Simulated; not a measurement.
# A N vacancy in β-Si3N4, 41 atoms, charge +1 (first site at 0.333, 0.667, 0.417 in fractions of the cell)

All numbers come from an electronic-structure code (PAW, plane waves, no spin–orbit coupling) at the single k point (¼, ¼, ¼) without its symmetry partners. The atoms were relaxed with PBEsol in a fixed cell; other functionals are single points on those atoms unless said otherwise. The valence top and gap of the host come from its small cell on a dense mesh, with the band extrema sought between the mesh points, lined up by the mean potential, PBEsol gap 4.19 eV, HSE06 (atoms relaxed with HSE06) gap 5.76 eV. The charge correction uses an assumed dielectric constant of 8.

Cell: a = 7.625 Å, b = 7.625 Å, c = 8.731 Å, α = 90.00°, β = 90.00°, γ = 120.00°.

Nearest atoms after relaxation, from the placed atom (for vacancies from the middle of the vacant sites): Si at 1.72 Å, Si at 1.73 Å, Si at 1.76 Å, N at 2.75 Å, N at 2.75 Å, N at 2.76 Å, N at 2.82 Å, N at 2.83 Å.

Chemical potentials μ are those of reference phases of the elements at zero temperature by the same functional (the usual solids, diamond for C, grey Sn, and the molecules H2, N2, O2, F2, Cl2, Br2 and S8).

| functional | E(defect) − E(host) − Σ nμ + q·E_VBM (eV) | monopole (eV) | alignment (eV) | formation energy at E_F = VBM (eV) | moment (μB) | wall time, shared host |
| --- | --- | --- | --- | --- | --- | --- |
| PBEsol | 3.50 | 0.33 | -0.14 | 3.69 | 0 (no spin) | 8.5 s on NVIDIA H100 (relaxation) |
| HSE06 (atoms relaxed with HSE06) | 2.90 | 0.33 | -0.14 | 3.09 | 0 (no spin) | 22 s on NVIDIA H100 (relaxation) |

HSE06 (atoms relaxed with HSE06) one-electron levels near the gap (the ten most localised at most), from the host's valence top, not corrected for the charge's images:

```
level (eV)  spin  filling  atoms sharing it  element of the atom with most weight
      4.02  both     0.00               7.1                                    Si
      4.17  both     0.00               7.4                                    Si
      6.01  both     0.00              18.0                                spread
```

All elements are taken at their own reference at once; growth conditions shift these energies, within the limits that competing phases set.

One k point and a cell of this size can leave errors of several tenths of an eV in such numbers.
